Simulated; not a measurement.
A crystal relaxed with r2SCAN in a PAW code has space group I-4m2 (No. 119) and a = 3.536 Å, c = 15.139 Å.

| atom | site | x | y | z |
| --- | --- | --- | --- | --- |
| Xx | 2a | 0.0000 | 0.0000 | 0.0000 |
| B | 4f | 0.0000 | 0.5000 | 0.0702 |
| Sb | 4e | 0.5000 | 0.5000 | 0.1611 |
| B | 2d | 0.5000 | 0.0000 | 0.2500 |

With r2SCAN the valence top lies at Γ and the conduction bottom at Γ–M (0.74 of the way from Γ), 0.42 eV higher; the smallest vertical gap, at Γ, is 0.46 eV. HSE06 gives an indirect gap of 0.92 eV, from Γ to Γ–M (0.67 of the way from Γ); the least direct gap is 0.96 eV at Γ. Meshes: r2SCAN 10×10×10, HSE06 6×6×6.

Question: Which element is Xx?
A. Bi
B. N
C. P
D. As

Answer: C. Xx is P: an ordered 6-atom cell of B3Sb2P on the zincblende lattice (I-4m2). Around P lie 4 B at 2.06 Å; around B lie 2 P at 2.06 Å and 2 Sb at 2.24 Å; around Sb lie 4 B at 2.22–2.24 Å; around B lie 4 Sb at 2.22 Å.

No spin polarisation and no zero-point or thermal motion; the cell was built from a prototype and may be hypothetical.

Spin-orbit coupling is left out, which matters wherever the heavy atoms make up the band edges.

Where an edge lies off the special points, it is a point of the mesh or the k point where a search put PBE's edge or least direct gap, reused for the other functionals, whose own edges may lie a little apart.

Time and hardware: 6 timed runs behind this (inputs of 6 atoms) took 11 s to 5.1 min of wall time each (median 57 s), on 4 threads of Arm Neoverse V1. For example: PBE band structure, 11 s; r2SCAN single point, 21 s; PBE relaxation, 46 s; r2SCAN relaxation, 69 s; HSE06 single point, 4.5 min. Each time covers all that its run computed. The hosts were shared, and the program was a development build.
